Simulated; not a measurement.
## From three elastic constants to directional properties of SiC

Theory: DFT PBE0, scalar-relativistic, plane waves, PAW. Plane waves to 420 eV; Γ-centred k mesh 6×6×6; fixed occupations. No spin polarisation.

The cell is fixed (symmetry leaves no force on the atoms) and stands under 0.1 GPa:
```
C Si
1.0
     0.00000    2.17370    2.17370
     2.17370    0.00000    2.17370
     2.17370    2.17370    0.00000
C Si
1 1
Cartesian
  0.0000 0.0000 0.0000
  1.0869 1.0869 1.0869
```

The cell is the ideal cubic zincblende prototype.

With ions relaxed, on the cubic axes: C11 = 417.6, C12 = 141.6, C44 = 260.9 GPa. The density is 3.241 g/cm³.

**Question.** Is the crystal stable against strain, and how anisotropic is it?

**Answer.** Born's conditions hold: C11 + 2C12 = 700.8, C11 − C12 = 275.9 and C44 = 260.9 GPa are all positive. B = (C11 + 2C12)/3 = 233.6 GPa. The two shear moduli are C44 and C′ = (C11 − C12)/2 = 138.0 GPa, so Zener's ratio is A = C44/C′ = 1.89: the tetragonal shear C′ is the soft one, as in many fcc and bcc metals and zincblende crystals. The Cauchy pressure C12 − C44 is -119.3 GPa; it would vanish for pair forces between atoms on inversion centres at zero pressure, and a negative value is usual with directional bonding, though many-body forces give one in some ionic oxides too.

**Question.** Give the sound speeds along the three symmetry directions.

**Answer.** The Christoffel equation gives ρv² for each branch:
| direction | branch | ρv² | GPa | v (m/s) |
| --- | --- | --- | --- | --- |
| [100] | L | C11 | 417.6 | 11350 |
| [100] | T (×2) | C44 | 260.9 | 8972 |
| [110] | L | (C11 + C12 + 2C44)/2 | 540.5 | 12913 |
| [110] | T, u ∥ [001] | C44 | 260.9 | 8972 |
| [110] | T, u ∥ [1-10] | (C11 − C12)/2 | 138.0 | 6524 |
| [111] | L | (C11 + 2C12 + 4C44)/3 | 581.5 | 13394 |
| [111] | T (×2) | (C11 − C12 + C44)/3 | 178.9 | 7430 |

In a piezoelectric crystal some branches stiffen further, which is left out.

**Question.** How does Young's modulus depend on direction?

**Answer.** Inverting gives S11 = 2.892, S12 = -0.732, S44 = 3.833 TPa⁻¹. Along a unit vector (l, m, n), 1/E = S11 − 2(S11 − S12 − S44/2)(l²m² + m²n² + n²l²), where the last bracket is 0, 1/4 and 1/3 for [100], [110] and [111]: E = 346, 491 and 570 GPa. With A > 1 the body diagonal is stiffest. For a film on (001), the biaxial modulus is C11 + C12 − 2C12²/C11 = 463 GPa and the normal strain is −2C12/C11 = -0.68 times the in-plane one.

Cost: 2 runs of about 6 core-minutes in all, on Intel Xeon 6975P-C (Granite Rapids) (shared hosts).